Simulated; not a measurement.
# Ir, omega (AlB2-type): geometry optimisation

These are results of DFT, PBE, plane waves (420 eV) with PAW, scalar-relativistic, not measurements.

k-point mesh 9×9×12, Fermi-Dirac smearing 0.1 eV, no spin polarisation. Cell and atoms relax.

Starting structure:

```yaml
crystal:
  lattice:
    - [4.3081096287, 0.0, 0.0]
    - [-2.1540548143, 3.7309323807, 0.0]
    - [0.0, 0.0, 2.6408712024]
  atoms:
    - { symbol: Ir, position: [0.0, 0.0, 0.0] }
    - { symbol: Ir, position: [0.3333333333, 0.6666666667, 0.5] }
    - { symbol: Ir, position: [0.6666666667, 0.3333333333, 0.5] }
hamiltonian:
  xc: pbe
  pseudopotentials:
    kind: paw
    paw:
      Ir: "pseudopotentials/Ir.paw"
basis:
  ecutwfc: 420
  fft_grid_basis: typed
kpoints:
  mp_grid: { grid: [9, 9, 12], shift: [0, 0, 0] }
magnetization:
  spin_polarized: false
scf:
  occupations: { method: fermi_dirac, width: 0.1 }
relax:
  max_steps: 60
  f_tol: 0.01
  cell: {}
```

Q: What cell does the relaxation end in?

A: P6/mmm with a = 4.380 Å, c = 2.705 Å (c/a = 0.618); 14.98 Å³ per atom against 14.15 at the start (5.8 %).

Q: How much energy does the relaxation gain?

A: 51.0 meV per atom.

Run time: the PBE relaxation behind this (3 atoms in its input) needed 41 s of wall time on one thread of Intel Xeon Platinum 8259CL (Skylake/Cascade Lake). Command: `dft run input.yaml --threads 1 --pin off --max-ram 3584MiB --backend cpu --events-out ev --progress --plain --runs-dir out`. The host was shared, and the program was a development build.
